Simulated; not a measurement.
## Relaxing ruthenium (A15)

Computed with an electronic-structure code, DFT, revPBE, plane waves (420 eV) with PAW, scalar-relativistic. (PAW data from PBE, frozen cores regenerated.)

k-point mesh 6×6×6, Fermi-Dirac smearing 0.1 eV, no spin polarisation. Cell and atoms relax.

Starting structure:

```
Ru
1.0
     4.76864    0.00000    0.00000
     0.00000    4.76864    0.00000
     0.00000    0.00000    4.76864
Ru
8
Direct
  0.00000 0.00000 0.00000
  0.50000 0.50000 0.50000
  0.25000 0.00000 0.50000
  0.75000 0.00000 0.50000
  0.50000 0.25000 0.00000
  0.50000 0.75000 0.00000
  0.00000 0.50000 0.25000
  0.00000 0.50000 0.75000
```

Problem. What cell does the relaxation end in?

Solution. Pm-3n with a = 4.864 Å; 14.38 Å³ per atom against 13.55 at the start (6.1 %).

Problem. How much energy does the relaxation gain?

Solution. 45.3 meV per atom.

Cost: the revPBE relaxation behind this (8 atoms in its input) needed 20 s of wall time on 4 threads of Arm Neoverse N1, with a peak memory of 0.57 GiB. The host was shared, so the time is rough. The program was a development build.
